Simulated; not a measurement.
All numbers below come from DFT PBE, scalar-relativistic, plane waves, PAW. All cells share a 420 eV cutoff and Γ-centred k meshes spaced at most about 0.3 Å⁻¹ (about 0.25 or finer for metals, 2π included). No spin polarisation.

All energies are static (0 K, no zero-point motion).

Problem. Order these relaxed structures of H3Rh by energy, lowest first, with the energy over the lowest of them.
1.

```
H Rh
1.0
    -1.40297    1.40297    2.92660
     1.40297   -1.40297    2.92660
     1.40297    1.40297   -2.92660
H Rh
3 1
Direct
  0.50000 0.50000 0.00000
  0.25000 0.75000 0.50000
  0.75000 0.25000 0.50000
  0.00000 0.00000 0.00000
```

2.

```
H Rh
1.0
     2.83593    0.00000    0.00000
     0.00000    2.83593    0.00000
     0.00000    0.00000    2.83593
H Rh
3 1
Direct
  0.50000 0.50000 0.00000
  0.50000 0.00000 0.50000
  0.00000 0.50000 0.50000
  0.00000 0.00000 0.00000
```

3.

```
H Rh
1.0
     3.32545    0.00000    0.00000
     0.00000    3.32545    0.00000
     0.00000    0.00000    3.32545
H Rh
3 1
Direct
  0.00000 0.50000 0.50000
  0.50000 0.00000 0.50000
  0.50000 0.50000 0.00000
  0.50000 0.50000 0.50000
```

Solution. 2 (0 meV/atom), 3 (57 meV/atom), 1 (144 meV/atom). Forms: cell 2 Cu3Au (L1_2) type, Pm-3m; cell 3 anti-ReO3 type, Pm-3m; cell 1 TiAl3 (D0_22) type, I4/mmm. Counting H atoms around Rh (those within 1.25 times the shortest such distance or 1.15 times the sum of covalent radii): cell 2 has Rh 12; cell 3 has Rh 6; cell 1 has Rh 12. All come from invented guesses. Even the lowest of the cells shown lies +0.22 eV/atom against the elements.

With hydrogen, zero-point motion can shift such differences by 10 meV/atom or more. Cells relaxed within their symmetry can be saddle points. Some structure types and database cells were kept out of the candidates from the start, so a known form may be missing.
